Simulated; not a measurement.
Level of theory: DFT PBE, scalar-relativistic, plane waves, PAW. Settings: cutoff 420 eV, Γ-centred meshes spaced at most about 0.3 Å⁻¹ (2π included), Gaussian smearing. No spin polarisation.

These are static total energies at zero pressure.

Two relaxed structures of MgZn3O4:

A.

```
CELL_PARAMETERS angstrom
3.27372 0.00000 0.00000
0.00000 3.27372 0.00000
0.00000 0.00000 9.16625
ATOMIC_POSITIONS crystal
Mg 0.50000 0.50000 0.00000
Zn 0.00000 0.00000 0.75113
Zn 0.00000 0.00000 0.24887
Zn 0.50000 0.50000 0.50000
O 0.50000 0.00000 0.87742
O 0.00000 0.50000 0.12258
O 0.50000 0.00000 0.37457
O 0.00000 0.50000 0.62543
```

B.

```
CELL_PARAMETERS angstrom
3.04609 -4.30994 0.00000
3.04609 4.30994 0.00000
0.00000 0.00000 3.05403
ATOMIC_POSITIONS crystal
Mg 0.50000 0.50000 0.50000
Zn 0.00000 0.50000 0.00000
Zn 0.00000 0.00000 0.50000
Zn 0.50000 0.00000 0.00000
O 0.74503 0.74503 0.00000
O 0.74799 0.25200 0.50000
O 0.25200 0.74799 0.50000
O 0.25497 0.25497 0.00000
```

Question: Which would you expect to be lower, and how large is the difference?

Answer: A is lower, by 88 meV/atom. A has Mg and Zn ordered on zinc blende sites, space group P-4m2 (No. 115), 12.3 Å³/atom and a gap of 1.18 eV on its mesh; B has Mg and Zn ordered on rock salt sites, space group Cmmm (No. 65), 10.0 Å³/atom and a gap of 1.19 eV. Counting O atoms around Mg and Zn (those within 1.25 times the shortest such distance or 1.15 times the sum of covalent radii), A has Mg 4, Zn 4 and B has Mg 6, Zn 6. The lower one is the more open, so pressure narrows the difference. Both come from invented guesses. Shaken at random and relaxed again, A came back. Checks on A: no imaginary mode on a 2×2×1 q mesh.

Kohn–Sham gaps at this level usually fall short of measured ones. Cells without such a test can be saddle points.
